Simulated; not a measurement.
Theory: DFT PBE, scalar-relativistic, plane waves, PAW. Cutoff 420 eV, Γ-centred meshes of about 0.25 Å⁻¹ or finer for metals and 0.3 Å⁻¹ for insulators (2π included), Gaussian smearing. No spin polarisation.

A search over trial structures of MgCd2Se gave this relaxed cell.

```
CELL_PARAMETERS angstrom
3.92802 0.00000 0.00000
0.00000 3.92802 0.00000
0.00000 0.00000 12.09754
ATOMIC_POSITIONS crystal
Mg 0.00000 0.50000 0.87657
Mg 0.50000 0.00000 0.12344
Cd 0.00000 0.50000 0.33975
Cd 0.50000 0.00000 0.66025
Cd 0.50000 0.00000 0.41489
Cd 0.00000 0.50000 0.58511
Se 0.00000 0.50000 0.10992
Se 0.50000 0.00000 0.89008
```

Wave vectors count in units of this cell's reciprocal vectors.

Problem. Is this structure dynamically stable?

Solution. It is unstable on this q mesh. The phonons on a 2×2×1 q mesh of the computed 8-atom cell go imaginary, to 58i cm⁻¹ at q = (-0.50, -0.50, 0.00). (Phonon run: 8×8×4 k mesh, Gaussian smearing of 0.10 eV.) A kick in a repeat of the cell lowered it by 5 meV/atom on a coarse mesh, into P-1, which no converged run confirmed. Mg has 5 Se at 2.78–2.82 Å, 1 Cd at 3.53 Å, 4 Cd at 3.82 Å and 8 Mg at 3.93–4.08 Å; Cd on its first site has 1 Se at 2.78 Å and 5 Cd at 2.92–2.97 Å; Cd on its second site is surrounded by 5 Cd at 2.92–2.97 Å; Se is surrounded by 1 Cd at 2.78 Å and 5 Mg at 2.78–2.82 Å.

Phonons of metals hang on the k mesh and the smearing.

Wall times, where recorded: PBE cell relaxation (8 atoms), 12 min on one thread; PBE phonon run, 30 min on 3 threads. They ran on Intel Xeon at 2.7 GHz. Launch command of the longer: `dft run input.yaml --threads 3 --pin off --max-ram 7680MiB --backend cpu --events-out ev --progress --plain --runs-dir out`. The times give a sense of scale, and aren't a controlled comparison. The hosts were shared, and the program was a development build.
